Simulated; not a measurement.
# HfN/GaN/W: conductance against the thickness of the layer, part 2 of 7

Aim: the conductance of HfN/GaN/W junctions as the barrier thickens. The lower electrode is HfN rock salt(001), the upper one W bcc(001); the barrier is GaN zinc blende(001) (Ga and Ga faces). In the first transport cell, after relaxation, the nearest pair of electrode and barrier is Hf–Ga at 3.03 Å, at a slant, at the lower face and W–Ga at 2.83 Å, at a slant, at the upper one. All share a net of side 3.203 Å, which strains the lower electrode by +0.0 %, the upper one by +1.0 % and the barrier by -0.4 %, against typed lattice constants near PBE's. The first steps treat the bulk electrodes alone.

PBE DFT, plane waves, PAW files (the session's first sound run).

So far: The starting structure; Layer spacing of the electrode, 4 atoms, electrode HfN rock salt(001); The strained electrode, 2 atoms, electrode W bcc(001).

### 4. Relaxation

System of this step: HfN/GaN/W. The cell holds 21 atoms: 8 N, 4 Hf, 5 Ga and 4 W. Its edges and angles: a = 3.203 Å, b = 3.203 Å, c = 41.000 Å, α = 90.0°, β = 90.0°, γ = 90.0°. Vacuum lies along c.

The starting distances are typed guesses, too rough for a quantity that is exponential in distance. A short slab in vacuum serves: only the barrier and the layers next to it are taken over, and later cells can add or drop layers in the barrier's middle. The dipole correction removes the field that unlike faces would set up across the vacuum.

input.yaml

```yaml
crystal:
  lattice:
    - [3.203, 0.0, 0.0]
    - [0.0, 3.203, 0.0]
    - [0.0, 0.0, 40.9995424108]
  atoms:
    - { symbol: "N", position: [0.5, 0.5, 0.1951241289] }
    - { symbol: Hf, position: [0.0, 0.0, 0.1951241289] }
    - { symbol: "N", position: [0.0, 0.0, 0.2503709867] }
    - { symbol: Hf, position: [0.5, 0.5, 0.2503709867] }
    - { symbol: "N", position: [0.5, 0.5, 0.3056178444] }
    - { symbol: Hf, position: [0.0, 0.0, 0.3056178444] }
    - { symbol: "N", position: [0.0, 0.0, 0.3608647021] }
    - { symbol: Hf, position: [0.5, 0.5, 0.3608647021] }
    - { symbol: Ga, position: [0.5, 0.0, 0.4233139394] }
    - { symbol: "N", position: [0.0, 0.0, 0.4511446877] }
    - { symbol: Ga, position: [0.0, 0.5, 0.4789754359] }
    - { symbol: "N", position: [0.5, 0.5, 0.5068061842] }
    - { symbol: Ga, position: [0.5, 0.0, 0.5346369324] }
    - { symbol: "N", position: [0.0, 0.0, 0.5624676807] }
    - { symbol: Ga, position: [0.0, 0.5, 0.5902984289] }
    - { symbol: "N", position: [0.5, 0.5, 0.6181291772] }
    - { symbol: Ga, position: [0.5, 0.0, 0.6459599254] }
    - { symbol: W, position: [0.0, 0.5, 0.6897440983] }
    - { symbol: W, position: [0.5, 0.0, 0.7281213559] }
    - { symbol: W, position: [0.0, 0.5, 0.7664986135] }
    - { symbol: W, position: [0.5, 0.0, 0.8048758711] }
kpoints:
  mp_grid: { grid: [8, 8, 1] }
scf:
  occupations: { method: fermi_dirac, width: 0.1 }
  max_iter: 150
hamiltonian:
  xc: pbe
efield:
  axis: 3
  dipole_correction: true
relax:
  f_tol: 0.04
  max_steps: 60
output:
  forces: true
```

The run is started by

```bash
> dft run input.yaml --threads 8 --pin off --max-ram 24576MiB --backend cpu --events-out ev --progress --plain --runs-dir out
```

Numbers of over 12 decimals in the logs are rounded to 6 here.

Output:

```text
[...]
Crystal: 21 atoms, lattice volume = 420.623 Å³
Basis set: ecut = 420 eV, 8241 PW (Γ), exchange–correlation on 48×48×576 points (8 copies of the dense FFT grid, shifted against one another)
Bands: 159, of which v1, the nominal top of the filled ones, is band 133 counted from 1 (132 counted from 0)
Symmetry: 4 space group operations
[...]
k-points: 25 of 64
[...]
SCF iter   1: F=—  HF=-126422.727453 eV  |F-HF|=—  |Δ(HF+E_count)|=         —  Δρ=1.11e-2  dr2=6.66e1  ethr=1.77e-3  p=-0.054 e·Å  D=-2.32e-2 V/Å  ΔV_dip=0.95 eV  dr2_dipole=9.12e1  V_vac-E_F(+/−)=4.16/3.21 eV  ⟨swp⟩=7.2  Hψ=15891  notcnv=0  defer=50
efield: sawtooth ramp at fractional position 0.9500 (placed from the atoms, in the widest stretch of the axis that holds none; the zero of the levels goes with the place), width 0.1000; the density the first Hamiltonian is built on has a dipole p = -0.054 e·Å; the dipole correction subtracts the counter field D = -2.32e-2 V/Å, which shifts the + side's vacuum level by +0.95 eV against the − side's; the planar-averaged density in the ramp window peaks in size at 1.2e-4 e/Å³
[...]
SCF iter   2: F=—  HF=-126422.445083 eV  |F-HF|=—  |Δ(HF+E_count)|=   2.82e-1  Δρ=6.36e-3  dr2=1.33e1  ethr=1.77e-3  p=-0.106 e·Å  D=-4.57e-2 V/Å  ΔV_dip=1.87 eV  dr2_dipole=2.13e1  V_vac-E_F(+/−)=4.23/2.36 eV  ⟨swp⟩=2.0  Hψ=4976  notcnv=0  defer=188
[...]
SCF iter   8: F=-126422.364725 eV  HF=-126422.364732 eV  |F-HF|=7.26e-6  |Δ(HF+E_count)|=   3.74e-8  Δρ=1.49e-5  dr2=6.78e-6  ethr=1.51e-8  p=-0.079 e·Å  D=-3.41e-2 V/Å  ΔV_dip=1.40 eV  dr2_dipole=2.65e-6  V_vac-E_F(+/−)=4.18/2.78 eV  ⟨swp⟩=3.4  Hψ=15084  notcnv=0
WARN: efield: at this solve's end the planar-averaged density reaches 7.71e-5 e/Å³ inside the ramp window [0.9256, 0.0744] (bound 1e-5 e/Å³); the window's nearer edge stands 4.95 Å from this solve's nearest atom along the axis. Its work functions, free energy, forces, stress, dipole, levels and responses can be off, and this figure does not tell by how much. A short vacuum, a low `basis.ecutwfc` or `basis.ecutrho_ratio` and negative occupations (`scf.occupations.method`) can put density there. See the manual's quickstart, § The vacuum guard
SCF 1 converged in 8 iterations: F = -126422.364725 eV  dr2 = 6.78e-6
[...]
relax step   1: F+E_penalty+E_count = -126422.36472458 eV  Δ(F+E_penalty+E_count) = +0.000e0 eV  max|allowed force component| = 1.950e0 eV/Å  Δτ_max = 0.0000 Å  (8 SCF iters, dr2 threshold 4.00e-5 eV, accepted)
[...]
SCF iter   1: F=—  HF=-126422.957959 eV  |F-HF|=—  |Δ(HF+E_count)|=         —  Δρ=1.02e-2  dr2=3.13e0  ethr=1.18e-3  p=-0.079 e·Å  D=-3.41e-2 V/Å  ΔV_dip=1.40 eV  dr2_dipole=2.46e0  V_vac-E_F(+/−)=4.26/2.85 eV  ⟨swp⟩=1.0  Hψ=13039  notcnv=0  defer=74
efield: sawtooth ramp at fractional position 0.9500 (handed on by an earlier solve), width 0.1000; the density the first Hamiltonian is built on has a dipole p = -0.079 e·Å; the dipole correction subtracts the counter field D = -3.41e-2 V/Å, which shifts the + side's vacuum level by +1.40 eV against the − side's; the planar-averaged density in the ramp window peaks in size at 7.5e-5 e/Å³
[...]
SCF iter   2: F=—  HF=-126422.889925 eV  |F-HF|=—  |Δ(HF+E_count)|=   6.80e-2  Δρ=4.50e-3  dr2=4.26e-1  ethr=1.18e-3  p=-0.086 e·Å  D=-3.69e-2 V/Å  ΔV_dip=1.51 eV  dr2_dipole=2.87e-1  V_vac-E_F(+/−)=3.97/2.46 eV  ⟨swp⟩=3.1  Hψ=5334  notcnv=0  defer=78
[...]
SCF iter   6: F=-126422.860608 eV  HF=-126422.860659 eV  |F-HF|=5.12e-5  |Δ(HF+E_count)|=   3.62e-5  Δρ=8.22e-5  dr2=7.62e-5  ethr=3.77e-8  p=-0.101 e·Å  D=-4.34e-2 V/Å  ΔV_dip=1.78 eV  dr2_dipole=2.80e-7  V_vac-E_F(+/−)=4.12/2.34 eV  ⟨swp⟩=4.3  Hψ=17980  notcnv=0
[...]
SCF 2 converged in 6 iterations: F = -126422.860608 eV  dr2 = 7.62e-5
[...]
relax step   2: F+E_penalty+E_count = -126422.86060773 eV  Δ(F+E_penalty+E_count) = -4.959e-1 eV  max|allowed force component| = 1.710e0 eV/Å  Δτ_max = 0.1949 Å  (6 SCF iters, dr2 threshold 1.00e-4 eV, accepted)
SCF iter   1: F=—  HF=-126423.519757 eV  |F-HF|=—  |Δ(HF+E_count)|=         —  Δρ=2.33e-2  dr2=1.15e1  ethr=3.10e-3  p=-0.101 e·Å  D=-4.34e-2 V/Å  ΔV_dip=1.78 eV  dr2_dipole=8.99e0  V_vac-E_F(+/−)=4.07/2.28 eV  ⟨swp⟩=4.8  Hψ=10061  notcnv=0  defer=37
[...]
SCF iter   7: F=-126422.950387 eV  HF=-126422.950439 eV  |F-HF|=5.19e-5  |Δ(HF+E_count)|=   1.10e-5  Δρ=6.21e-5  dr2=4.05e-5  ethr=3.77e-8  p=-0.098 e·Å  D=-4.21e-2 V/Å  ΔV_dip=1.73 eV  dr2_dipole=1.42e-5  V_vac-E_F(+/−)=4.07/2.35 eV  ⟨swp⟩=4.0  Hψ=17287  notcnv=0
[...]
SCF 3 converged in 7 iterations: F = -126422.950387 eV  dr2 = 4.05e-5
relax step   3: F+E_penalty+E_count = -126422.95038723 eV  Δ(F+E_penalty+E_count) = -8.978e-2 eV  max|allowed force component| = 7.540e-1 eV/Å  Δτ_max = 0.1905 Å  (7 SCF iters, dr2 threshold 1.00e-4 eV, accepted)
[...]
relax step   4: F+E_penalty+E_count = -126423.02577110 eV  Δ(F+E_penalty+E_count) = -7.538e-2 eV  max|allowed force component| = 2.651e-1 eV/Å  Δτ_max = 0.1320 Å  (7 SCF iters, dr2 threshold 1.00e-4 eV, accepted)
[...]
relax step   5: F+E_penalty+E_count = -126423.04388572 eV  Δ(F+E_penalty+E_count) = -1.811e-2 eV  max|allowed force component| = 1.356e-1 eV/Å  Δτ_max = 0.0553 Å  (6 SCF iters, dr2 threshold 8.68e-6 eV, accepted)
[...]
relax step   6: F+E_penalty+E_count = -126423.04688195 eV  Δ(F+E_penalty+E_count) = -2.996e-3 eV  max|allowed force component| = 2.489e-2 eV/Å  Δτ_max = 0.0221 Å  (7 SCF iters, dr2 threshold 2.27e-6 eV, accepted)
[...]
SCF iter   3: F=-126423.046883 eV  HF=-126423.046883 eV  |F-HF|=7.49e-8  |Δ(HF+E_count)|=   1.77e-7  Δρ=2.88e-6  dr2=6.19e-8  ethr=3.77e-11  p=-0.100 e·Å  D=-4.29e-2 V/Å  ΔV_dip=1.76 eV  dr2_dipole=2.46e-8  V_vac-E_F(+/−)=4.09/2.33 eV  ⟨swp⟩=3.6  Hψ=16512  notcnv=0
[...]
SCF 7 converged in 3 iterations: F = -126423.046883 eV  dr2 = 6.19e-8
relax step   7: F+E_penalty+E_count = -126423.04688254 eV  Δ(F+E_penalty+E_count) = -5.890e-7 eV  max|allowed force component| = 2.498e-2 eV/Å  Δτ_max = 0.0000 Å  (3 SCF iters, accepted)
SCF converged after 3 iterations
Free energy (F): -126423.046883 eV
[...]
Internal energy: -126422.782772 eV  (E = F + TS)
E sigma→0 (E₀):  -126422.914827 eV
Entropy (-TS):   -0.264110 eV (-12.577 meV/atom)
Fermi energy:    10.170149 eV
Dipole field:    D = -0.043081 V/Å  (p = -0.100143 e·Å, saw-weighted, corrected)
Work function:   Φ+ = 4.0915 eV   Φ− = 2.3250 eV
Levels:          The Fermi level and band energies are counted from a zero that moves with the ramp; work functions are not
Vacuum region:   at the solve's end the planar-averaged density reaches 2.67e-5 e/Å³ inside the ramp window [0.9256, 0.0744] (bound 1e-5 e/Å³); by the running means of the window's planes the mean density over a ramp is at most 2.42e-5 e/Å³, which is held to the bound (the quickstart, § The vacuum guard, A window that rings)
[...]
--- Forces (eV/Å), atoms counted from 1 ---
  atom   1  N      0.00000000     0.00000000    -0.02497556
  atom   2  Hf     0.00000000     0.00000000     0.00688071
  atom   3  N      0.00000000     0.00000000    -0.00184247
  atom   4  Hf     0.00000000     0.00000000     0.02070646
  atom   5  N      0.00000000     0.00000000    -0.01160755
  atom   6  Hf     0.00000000     0.00000000     0.00648090
  atom   7  N      0.00000000     0.00000000     0.00410212
  atom   8  Hf     0.00000000     0.00000000    -0.01539644
  atom   9  Ga     0.00000000     0.00000000     0.00946875
  atom  10  N      0.00000000     0.00000000    -0.01294273
  atom  11  Ga     0.00000000     0.00000000     0.00857825
  atom  12  N      0.00000000     0.00000000    -0.00083504
  atom  13  Ga     0.00000000     0.00000000     0.00797233
  atom  14  N      0.00000000     0.00000000    -0.01723547
  atom  15  Ga     0.00000000     0.00000000     0.01712788
  atom  16  N      0.00000000     0.00000000    -0.01086391
  atom  17  Ga     0.00000000     0.00000000     0.00649688
  atom  18  W      0.00000000     0.00000000     0.00219727
  atom  19  W      0.00000000     0.00000000     0.00772247
  atom  20  W      0.00000000     0.00000000    -0.00118530
  atom  21  W      0.00000000     0.00000000    -0.00076921
  max |Σ_I F_I| component: 8.04e-5 eV/Å
--- Relaxed structure (7 steps of the walk, 7 accepted, 0 SCFs on fresh bases) ---
  F+E_penalty+E_count = -126423.04688254 eV   max|allowed force component| = 2.498e-2 eV/Å
  atoms:
    - { symbol: N, position: [0.500000, 0.500000, 0.190108] }
    - { symbol: Hf, position: [0.0, 0.0, 0.194592] }
    - { symbol: N, position: [0.0, 0.0, 0.246646] }
    - { symbol: Hf, position: [0.500000, 0.500000, 0.247854] }
    - { symbol: N, position: [0.500000, 0.500000, 0.305084] }
    - { symbol: Hf, position: [0.0, 0.0, 0.302640] }
    - { symbol: N, position: [0.0, 0.0, 0.355899] }
    - { symbol: Hf, position: [0.500000, 0.500000, 0.362077] }
    - { symbol: Ga, position: [0.500000, 0.0, 0.424708] }
    - { symbol: N, position: [0.0, 0.0, 0.453633] }
    - { symbol: Ga, position: [0.0, 0.500000, 0.481197] }
    - { symbol: N, position: [0.500000, 0.500000, 0.509225] }
    - { symbol: Ga, position: [0.500000, 0.0, 0.536882] }
    - { symbol: N, position: [0.0, 0.0, 0.564917] }
    - { symbol: Ga, position: [0.0, 0.500000, 0.592630] }
    - { symbol: N, position: [0.500000, 0.500000, 0.620552] }
    - { symbol: Ga, position: [0.500000, 0.0, 0.650328] }
    - { symbol: W, position: [0.0, 0.500000, 0.691641] }
    - { symbol: W, position: [0.500000, 0.0, 0.726390] }
    - { symbol: W, position: [0.0, 0.500000, 0.767460] }
    - { symbol: W, position: [0.500000, 0.0, 0.800464] }
```

Run time: 66 s. Hardware: 8 threads of Intel Xeon 6975P-C (Granite Rapids), shared host; peak memory 3.3 GiB.

This run has no spin polarisation although its electron count is odd.

Relaxation path:

```
step  energy less that of the first step (eV)  largest force component (eV/Å)
   1                                   0.0000                          1.9500
   2                                  -0.4959                          1.7103
   3                                  -0.5857                          0.7540
   4                                  -0.6610                          0.2651
   5                                  -0.6792                          0.1356
   6                                  -0.6822                          0.0249
   7                                  -0.6822                          0.0250
```

The run keeps the 4 symmetry operations that it works with, so distortions that break them were not tested.

The atoms that moved most (Å):

```
atom     dx     dy      dz  length
  N1  0.000  0.000  -0.206   0.206
  N7  0.000  0.000  -0.204   0.204
 W21  0.000  0.000  -0.181   0.181
Ga17  0.000  0.000   0.179   0.179
  N3  0.000  0.000  -0.153   0.153
 Hf6  0.000  0.000  -0.122   0.122
 Hf4  0.000  0.000  -0.103   0.103
 N10  0.000  0.000   0.102   0.102
```

Numbers from this step:

| Property | Result |
| --- | --- |
| free energy | -126423.0469 eV |
| Fermi energy | 10.17 eV |

The largest force component on a free atom ends at 0.025 eV/Å. At one or more of this run's solves the program warned of density in the dipole ramp over its bound, where dipole, forces and levels can be off.

(Part 2 of 7 ends here.)

[Logs are printed without paths, hosts, clocks, repeated set-up lines and the standing remarks that a program may print on its own settings, such as how far it seeks lower states.]

[Hosts, paths, dates, database ids (printed as entryN), source tags and the programs' standing remarks are cut or masked in the printed files.]
